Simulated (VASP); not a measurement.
# Bi₂Te₃: convergence, layer in an electric field

Bi₂Te₃, sheet, 10 atoms in the cell. PBEsol; PAW potentials Te, Bi_d (PBE set). VASP 6.6.1.

Wanted: polarisability along the normal within 2 %.

Vacuum (Å): 14; k-point spacing in the plane (1/Å): 0.25; In-plane mesh in multiples of three: yes; Starting cell: layer relaxed first with the same functional.

POSCAR:
```
Bi2Te3
1.0
    4.3483791600      0.0000000000      0.0000000000
    2.1741895800      3.7658068178      0.0000000000
    0.0000000000      0.0000000000     32.0547578494
Te Bi
6 4
Direct
    0.0000000000      0.0000000000      0.3353896420
    0.3333333333      0.3333333333      0.4524029658
    0.6666666667      0.6666666667      0.2183763182
    0.3333333333      0.6666666667      0.6646103580
    0.6666666666      1.0000000000      0.7816236818
    1.0000000000      1.3333333334      0.5475970342
    0.3333333333      0.3333333333      0.2720282064
    0.6666666667      0.6666666667      0.3987510775
    0.6666666666      1.0000000000      0.6012489225
    1.0000000000      1.3333333334      0.7279717936
```

## Field step (eV/A)

| Field step (eV/A) | Polarisability along the normal (Å³ per cell) | Time (s) |
|---|---|---|
| 0.3 | 26.1 | 928 |
| 0.1 | 26.08 | 1306 |
| 0.05 | 26.09 | 925 |
| 0.02 (reference) | 26.1 | 1558 |

Chosen: 0.3, the loosest value from which every tighter one stays within half of the tolerance.

## All choices together

| Input | Polarisability along the normal (Å³ per cell) | Time (s) |
|---|---|---|
| chosen settings | 26.1 | 928 |
| reference settings throughout | 26.1 | 1558 |

The chosen settings stay within the tolerance of the reference run, but the reference itself isn't shown to be converged in: vacuum (Å), SCF threshold EDIFF (eV), Cutoff ENCUT (eV), k spacing (1/Å).

## The input

INCAR.step1:
```
ALGO = Normal
AMIN = 0.01
DIPOL = 0.5 0.5 0.5
EDIFF = 1E-7
EFIELD = -0.3
ENCUT = 320
GGA = PS
IDIPOL = 3
ISMEAR = 0
KPAR = 4
LASPH = True
LCHARG = False
LDIPOL = True
LREAL = False
LWAVE = False
NELM = 150
PREC = Accurate
SIGMA = 0.02
```

INCAR.step2, as INCAR.step1 but for:
```
- EFIELD = -0.3
```

INCAR.step3 changes the same tag again: EFIELD = 0.3.

KPOINTS:
```
Automatic mesh
0
Gamma
  9 9 1
  0 0 0
```

Commands (each step's output is kept before the next begins):
```
cat potpaw_PBE.64/Te/POTCAR potpaw_PBE.64/Bi_d/POTCAR > POTCAR
cp INCAR.step1 INCAR
mpirun -np 4 vasp_std > vasp.out
rm WAVECAR CHG
cp INCAR.step2 INCAR
mpirun -np 4 vasp_std > vasp.out
rm WAVECAR CHG
cp INCAR.step3 INCAR
mpirun -np 4 vasp_std > vasp.out
```

Limits: Spin-orbit coupling, left out here, moves the band edges of Bi compounds by some tenths of an eV; the ions are held, so this is the electronic part of the response; the two layers are stacked at a typed spacing and shift, which needn't be a natural stacking, and only the single layer was relaxed.

The chosen input took VASP 6.6.1 928 s on 4 cores (Intel Xeon 6975P-C (Granite Rapids)), a shared host.
